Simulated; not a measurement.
# GaBi (rocksalt type): a single-point run

Aim: a sound single-point run of GaBi (rocksalt type). The structure is shown as the input types it.

Computed with an electronic-structure code (Kohn-Sham DFT, with the functional, basis and potentials that each input names (as first typed), unless a step's input says otherwise).

## (1) The starting structure

Symmetry: Fm-3m, No. 225, cubic system. Conventional cell: a = 6.116 Å, b = 6.116 Å, c = 6.116 Å, α = 90.00°, β = 90.00°, γ = 90.00°. Ga (site symmetry m-3m) is surrounded by 6 Bi at 3.06 Å. Around Bi (site symmetry m-3m) lie 6 Ga at 3.06 Å.

Structure file:

```cif
data_structure
_symmetry_space_group_name_H-M 'Fm-3m'
_symmetry_Int_Tables_number 225
_cell_length_a 6.1157
_cell_length_b 6.1157
_cell_length_c 6.1157
_cell_angle_alpha 90.000
_cell_angle_beta 90.000
_cell_angle_gamma 90.000
_cell_volume 228.74
loop_
_atom_site_label
_atom_site_type_symbol
_atom_site_symmetry_multiplicity
_atom_site_Wyckoff_symbol
_atom_site_fract_x
_atom_site_fract_y
_atom_site_fract_z
_atom_site_occupancy
Ga1 Ga 4 a 0.00000 0.00000 0.00000 1
Bi1 Bi 4 b 0.50000 0.00000 0.00000 1
```

## (2) The run

input.yaml reads:

```yaml
crystal:
  lattice:
    - [0.0, 3.0578422068, 3.0578422068]
    - [3.0578422068, 0.0, 3.0578422068]
    - [3.0578422068, 3.0578422068, 0.0]
  atoms:
    - { symbol: Ga, position: [0.0, 0.0, 0.0] }
    - { symbol: Bi, position: [0.5, 0.5, 0.5] }
kpoints:
  mp_grid: { grid: [11, 11, 11] }
scf:
  occupations: { method: fermi_dirac, width: 0.03 }
  max_iter: 50
hamiltonian:
  xc: pbe
  pseudopotentials: { kind: all_electron, lapw: { basis_error: 0.00025 } }
  hubbard: { sites: [{ species: Bi, l: f, u_eff: 30.0 }] }
output:
  forces: true
  stress: true
  eigenvalues: true
```

Started as:

```bash
> dft run input.yaml --threads 1 --pin off --max-ram 2048MiB --backend cpu --events-out ev --progress --plain --runs-dir out
```

What happens when this is run?

This run ends as converged, with warnings (filled band counts differ across k points). That alone doesn't make the input a sound one.

The suspect setting: hamiltonian.hubbard.sites is [{species: Bi, l: f, u_eff: 30.0}]. U was placed on a shell that is absent, full or empty, where it has nothing to correct.

The test: delete hamiltonian.hubbard.sites.

Of two timed runs behind this (inputs of 2 atoms), the shorter took 25 s of wall time and the longer 31 s, on one thread (processor not recorded). The program was a development build.
